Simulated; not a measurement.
Notes on a calculation: CoP in the zincblende structure

The computed numbers are results of PBE, scalar-relativistic (collinear spin) in a plane-wave PAW code at 420 eV, Γ-centred 12×12×12 mesh, 0.05 eV Gaussian smearing. The datasets are the program's generated set soft_2.

The start was a prototype's sites filled with these elements. The Crystallography Open Database lists the compound in space group Pnma, so this is a trial structure.

Starting cell:

```yaml
crystal:
  lattice:
    - [0.00000, 2.30522, 2.30522]
    - [2.30522, 0.00000, 2.30522]
    - [2.30522, 2.30522, 0.00000]
  atoms:
    - { symbol: Co, position: [0.00000, 0.00000, 0.00000] }
    - { symbol: P, position: [0.25000, 0.25000, 0.25000] }
```

Starting moments (μB, in the order of the atoms): 1.5, 0.0.

The first steps of the search for zero pressure:

| run | level | k-mesh | kind | V (Å³/atom) | P (GPa) | gap on the mesh (eV) |
| --- | --- | --- | --- | --- | --- | --- |
| 1 | PBE | 12×12×12 | fixed cell | 12.25 | 49.1 | metal |
| 2 | PBE | 12×12×12 | fixed cell | 13.72 | 19.1 | metal |

Task: At which volume does PBE reach zero pressure?

Result: 15.34 Å³/atom, about 25.2 % over the start.

The steps that followed:

| run | level | k-mesh | kind | V (Å³/atom) | P (GPa) | E − E(final) (meV/atom) | gap on the mesh (eV) |
| --- | --- | --- | --- | --- | --- | --- | --- |
| 3 | PBE | 12×12×12 | fixed cell | 15.37 | -0.2 | 0.0 | metal |
| 4 | PBE | 12×12×12 | fixed cell | 15.34 | 0.0 | 0.0 | metal |

The final structure (symmetry read at 0.01 Å). The structure is cubic, space group F-43m (No. 216). The conventional cell has a = 4.969 Å, b = 4.969 Å, c = 4.969 Å, α = 90.00°, β = 90.00°, γ = 90.00°. Co (site symmetry -43m) has 4 P at 2.15 Å as nearest neighbours. Around P (site symmetry -43m) lie 4 Co at 2.15 Å. (Shells end 15 % past the nearest neighbour.)

None of 4 magnetic starts ended more than 0.5 meV/atom under the solution without spin polarisation. At the final geometry the gap, band path included, is zero (metallic) and no site carries a moment. The equation of state gives B0 = 134 GPa and B0′ = 4.5. Against the elements' standard states, run alike and uncorrected, the formation energy is -0.19 eV/atom. The runs in the table took roughly 0.6 core-minutes.
